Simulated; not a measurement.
## Structure optimisation: iron, diamond

Theory: DFT, BLYP, plane waves (420 eV) with PAW, scalar-relativistic. The PAW files were generated under PBE, with cores re-solved for the functional.

k-point mesh 11×11×11, Fermi-Dirac smearing 0.05 eV, starting moments 2.50, -2.50 μB. Cell and atoms relax.

Starting structure:

```yaml
crystal:
  lattice:
    - [0.0, 2.514509054, 2.514509054]
    - [2.514509054, 0.0, 2.514509054]
    - [2.514509054, 2.514509054, 0.0]
  atoms:
    - { symbol: Fe, position: [0.125, 0.125, 0.125], spin: 2.5 }
    - { symbol: Fe, position: [0.875, 0.875, 0.875], spin: -2.5 }
hamiltonian:
  xc: blyp
  pseudopotentials:
    kind: paw
    paw:
      Fe: "pseudopotentials/Fe.paw"
basis:
  ecutwfc: 420
  fft_grid_basis: typed
kpoints:
  mp_grid: { grid: [11, 11, 11], shift: [0, 0, 0] }
magnetization:
  spin_polarized: true
scf:
  occupations: { method: fermi_dirac, width: 0.05 }
relax:
  max_steps: 60
  f_tol: 0.01
  cell: {}
```

**Question.** What cell does the relaxation end in?

**Answer.** Fd-3m with a = 4.941 Å; 15.08 Å³ per atom against 15.90 at the start (-5.2 %).

**Question.** How much energy does the relaxation gain?

**Answer.** 17.6 meV per atom.

Path of the relaxation (the plane waves are chosen anew near the end, which can shift the energy a little):

```
step  E − E(final) (meV/atom)  V (Å³/atom)  P (GPa)  max force (eV/Å)
   0                    17.65       15.899    -6.53             0.000
   1                     2.91       15.413    -2.90             0.000
   2                    -0.37       15.045     0.29             0.000
   3                    -0.38       15.078     0.00             0.000
   4                     0.00       15.078    -0.03             0.000
```

**Question.** Which magnetic state does it end in?

**Answer.** non-magnetic.

Timing: the BLYP relaxation behind this (2 atoms in its input) took 24 s of wall time on 2 threads of Arm Neoverse V2. The host was shared, and the program was a development build.
